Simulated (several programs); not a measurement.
What each method gives for SrZrO3 (cubic perovskite)

SrZrO3, cubic perovskite, relaxed with r2SCAN in the unnamed code, was computed with several methods. It is cubic, Pm-3m (No. 221); a = 4.148 Å in the conventional setting, 14.27 Å³ an atom. Around Sr lie 12 O at 2.93 Å; around Zr lie 6 O at 2.07 Å; around O lie 2 Zr at 2.07 Å and 4 Sr at 2.93 Å. (Simulation; spin polarisation is off.)

```cif
data_structure
_symmetry_space_group_name_H-M 'Pm-3m'
_symmetry_Int_Tables_number 221
_cell_length_a 4.1477
_cell_length_b 4.1477
_cell_length_c 4.1477
_cell_angle_alpha 90.000
_cell_angle_beta 90.000
_cell_angle_gamma 90.000
_cell_volume 71.35
loop_
_atom_site_label
_atom_site_type_symbol
_atom_site_symmetry_multiplicity
_atom_site_Wyckoff_symbol
_atom_site_fract_x
_atom_site_fract_y
_atom_site_fract_z
_atom_site_occupancy
Sr1 Sr 1 a 0.00000 0.00000 0.00000 1
Zr1 Zr 1 b 0.50000 0.50000 0.50000 1
O1 O 3 c 0.50000 0.50000 0.00000 1
```

Gaps and times are for a single point on this cell; volume and bulk modulus come from each method's own relaxation or energy curve at fixed shape. Times are rough, from shared hosts (AMD EPYC 7R13 Processor; Arm Neoverse V2; NVIDIA H100 80GB HBM3), and each method has its own mesh and cell size. A dagger marks a closed or tiny gap in a crystal that DFT finds insulating: a failure of the method or a wrong SCF state. A star marks a curve whose lowest point is an end point. PM6 (MOPAC), PM7 (MOPAC), GFN1-xTB (tblite), GFN2-xTB (tblite) treat a cluster of cells at its zone centre, which samples few k points: where these miss a band edge, the gap comes out too large for that reason alone. Gaps from k meshes are read at a limited set of points (mesh, symmetry points, PBE's band edges), so each method's own least gap may be somewhat smaller. xTB and the PM methods were fitted mostly to molecules, and can miss a solid's gap by electronvolts. Minimal bases can be far off for gaps. Times of the plane-wave rungs are withheld (a dash), since they come from other jobs, hosts and meshes; the meshes of hybrids and Hartree-Fock don't converge their gaps to the digits shown. GLLB-SC's gap includes the derivative discontinuity. d marks a direct gap, i an indirect one (no mark: not told apart), a dash a value that wasn't computed or didn't pass its checks.

```csv
method,kind,gap (eV),own volume (Å³/atom),bulk modulus (GPa),atoms computed,processor time
PBEsol,semilocal,–,14.09,–,5,–
"light PBE (260 eV, its own mesh)",light plane-wave,3.10 i,–,–,5,0.85 s
GFN1-xTB (tblite),tight binding,5.15,–,–,cluster,–
LDA,semilocal,3.24 i,13.74,–,5,–
PM7 (MOPAC),semi-empirical,9.34,–,–,cluster,–
PBE,semilocal,3.36 i,14.52,153,5,–
PM6 (MOPAC),semi-empirical,7.15,–,–,cluster,–
GFN2-xTB (tblite),tight binding,0.00†,12.75*,–,cluster,–
r2SCAN,semilocal,3.90 i,14.27,166,5,–
PBE/SZV (CP2K),small basis,2.42 d,15.10,153,5,–
GLLB-SC (GPAW),model potential,6.42,–,–,5,–
PBE+SOC,semilocal,3.34 i,–,–,5,–
PBE/DZVP (CP2K),small basis,3.27 i,14.53,155,5,–
r2SCAN0,hybrid,6.02 i,–,–,5,–
PBE0,hybrid,5.62 i,–,–,5,–
HSE06,hybrid,4.86 i,–,–,5,–
DDH-PBE0,hybrid,5.33 i,–,–,5,–
```

Against HSE06 (4.86 eV) and with closed or daggered gaps left aside, the nearest gap at the points sampled is that of GFN1-xTB (tblite) (+0.29 eV) and the farthest that of PM7 (MOPAC) (+4.48 eV). HSE06 is only a yardstick of convenience: for gaps this wide it usually falls short of measured ones, so a larger value can be the better one.

Volumes against r2SCAN's: PBEsol -1.3 %, LDA -3.7 %, PBE +1.8 %, PBE/SZV (CP2K) +5.8 %, PBE/DZVP (CP2K) +1.8 %.

Only the rows marked +SOC include spin-orbit coupling.
